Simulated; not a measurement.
**ThSi2 (I4_1/amd): a single-point run**

Aim: a sound single-point run of ThSi2 (I4_1/amd). The structure is shown as the input types it.

Method: DFT PBE, scalar-relativistic, plane waves, PAW.

1 further run of the same task is left out (it didn't finish).

**1. The system as given**

Symmetry: I4_1/amd, No. 141, tetragonal system. Conventional cell: a = 4.132 Å, b = 4.132 Å, c = 14.454 Å, α = 90.00°, β = 90.00°, γ = 90.00°. Th (site symmetry -4m2) is surrounded by 12 Si at 3.16 to 3.17 Å. Around Si (site symmetry 2mm) lie 3 Si at 2.39 to 2.41 Å and 6 Th at 3.16 to 3.17 Å.

As a file:

```cif
data_structure
_symmetry_space_group_name_H-M 'P 1'
_symmetry_Int_Tables_number 1
_cell_length_a 7.7956
_cell_length_b 7.7956
_cell_length_c 7.7956
_cell_angle_alpha 149.260
_cell_angle_beta 149.260
_cell_angle_gamma 44.029
_cell_volume 123.42
loop_
_atom_site_label
_atom_site_type_symbol
_atom_site_fract_x
_atom_site_fract_y
_atom_site_fract_z
_atom_site_occupancy
Th1 Th 0.00000 0.00000 0.00000 1
Th2 Th 0.75000 0.25000 0.50000 1
Si1 Si 0.41676 0.41676 0.00000 1
Si2 Si 0.16676 0.66676 0.50000 1
Si3 Si 0.33324 0.83324 0.50000 1
Si4 Si 0.58324 0.58324 0.00000 1
```

**2. Running it**

input.yaml

```yaml
crystal:
  lattice:
    - [-2.0662427791, 2.0662427791, 7.2271735754]
    - [2.0662427791, -2.0662427791, 7.2271735754]
    - [2.0662427791, 2.0662427791, -7.2271735754]
  atoms:
    - { symbol: Th, position: [0.0, 0.0, 0.0] }
    - { symbol: Th, position: [0.75, 0.25, 0.5] }
    - { symbol: Si, position: [0.4167564731, 0.4167564731, 0.0] }
    - { symbol: Si, position: [0.1667564731, 0.6667564731, 0.5] }
    - { symbol: Si, position: [0.3332435269, 0.8332435269, 0.5] }
    - { symbol: Si, position: [0.5832435269, 0.5832435269, 0.0] }
basis:
  ecutwfc: 420
  ecutrho_ratio: 2
kpoints:
  mp_grid: { grid: [10, 10, 10] }
hamiltonian:
  xc: pbe
scf:
  occupations: { method: gaussian, width: 0.05 }
  max_iter: 100
output:
  forces: true
  stress: true
```

On the command line:

```sh
> dft run input.yaml --threads 4 --pin off --max-ram 8192MiB --backend cpu --events-out ev --progress --plain --runs-dir out
```

What happens when this is run?

The program finished normally, with warnings (cutoff below recommended). Its log warns: «basis.ecutrho_ratio = 2 (ecutrho = 840 eV) is below the records' recommended 1680 eV»

In the input, basis.ecutrho_ratio is 2. The risk: density grid too coarse. The run converged, but that does not make its result sound.

The test: set basis.ecutrho_ratio to 4.

Run times: of two timed runs behind this (inputs of 6 atoms), the shorter took 6.9 s of wall time and the longer 47 s, on 4 threads of Arm Neoverse V1. Of these: PBE single point, 47 s. The hosts were shared, and the program was a development build.
